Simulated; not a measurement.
## Choice of functional: Cu

```xyz
1
Lattice="0.0000 1.8149 1.8149 1.8149 0.0000 1.8149 1.8149 1.8149 0.0000" Properties=species:S:1:pos:R:3 pbc="T T T"
Cu    0.0000    0.0000    0.0000
```

The cell was built from the fcc type and relaxed in the same program, and has space group Fm-3m; it needn't be a known or the stable phase.

One fixed cell is solved with several functionals by full-potential LAPW, scalar-relativistically. A positive pressure means that the functional wants a larger cell.

Numerical set-up: a Γ-centred 20×20×20 k mesh, Fermi–Dirac smearing of 0.03 eV, basis error target 0.5 meV/atom, no spin polarisation.

```tsv
setting	P (GPa)	lowest level at Γ above −25 eV, from the valence-band top or, without a gap, the Fermi level (eV)
PBE	-0.03	-9.29
LDA	-14.01	-9.28
PBEsol	-8.07	-9.31
r²SCAN	-6.48	-9.59
```

Timing: 4 timed runs behind this needed 19 to 23 s of wall time each, on one thread of AMD EPYC 7R43 (Zen 3) or Arm Neoverse V1. The hosts were shared with other jobs. The program was a development build.
